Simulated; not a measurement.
Start of a relaxation of InGaP2:

```xyz
4
Lattice="3.8972 0.0000 0.0000 -1.9486 3.3751 0.0000 0.0000 0.0000 6.3955" Properties=species:S:1:pos:R:3 pbc="T T T"
In    1.9486    1.1250    3.1990
Ga    0.0000    2.2501    0.0013
P     1.9486    1.1250    5.5948
P     0.0000    2.2501    2.3971
```

Level of theory: DFT PBE, scalar-relativistic, plane waves, PAW. Cutoff 420 eV, Gaussian smearing, Γ-centred meshes. Cell and atoms relax first on a coarse mesh and then on a converged one. In between, the cell is made exact in the group found at 0.06 Å. The steps can't lower the symmetry of their start. No spin polarisation.

A guess keeps its type if space group and coordination stay and the shape of the cell changes little (axis ratios within about 15 %, angles within 6°); the volume may change.

Problem. Does this structure survive the relaxation?

Solution. It keeps its type. The symmetry stays P3m1 (No. 156). The volume per atom grows by 12.3 %, from 21.0 to 23.6 Å³. The shortest distance goes from 2.39 Å (Ga–P and In–P) to 2.39 Å (Ga–P). The ratio c/a of the conventional cell changes by a factor of 1.01. Counting neighbours within 15 % of an atom's shortest distance, the start has Ga 4, In 4, P 4 and the end Ga 4, In 4, P 4.

The last run used a 12×12×6 mesh (in the run's order of axes) for its 4-atom cell and Gaussian smearing of 0.02 eV. A structure relaxed within its symmetry needn't be a true minimum. Another cell of InGaP2 relaxed alike, in P-4m2, lies 19 meV/atom lower, so this cell isn't the stable form at this level.

Wall time of the runs with 4 atoms in the input, where recorded: PBE single point, 4.6 s; PBE cell relaxation (3 runs), 26 to 62 s each. They ran on one thread of AMD EPYC 7R43 (Zen 3). Launch command: `dft run input.yaml --threads 1 --pin off --max-ram 2560MiB --backend cpu --events-out ev --progress --plain --runs-dir out`. The times give a sense of scale, and aren't a controlled comparison. The hosts were shared, so the times are rough. The program was a development build.
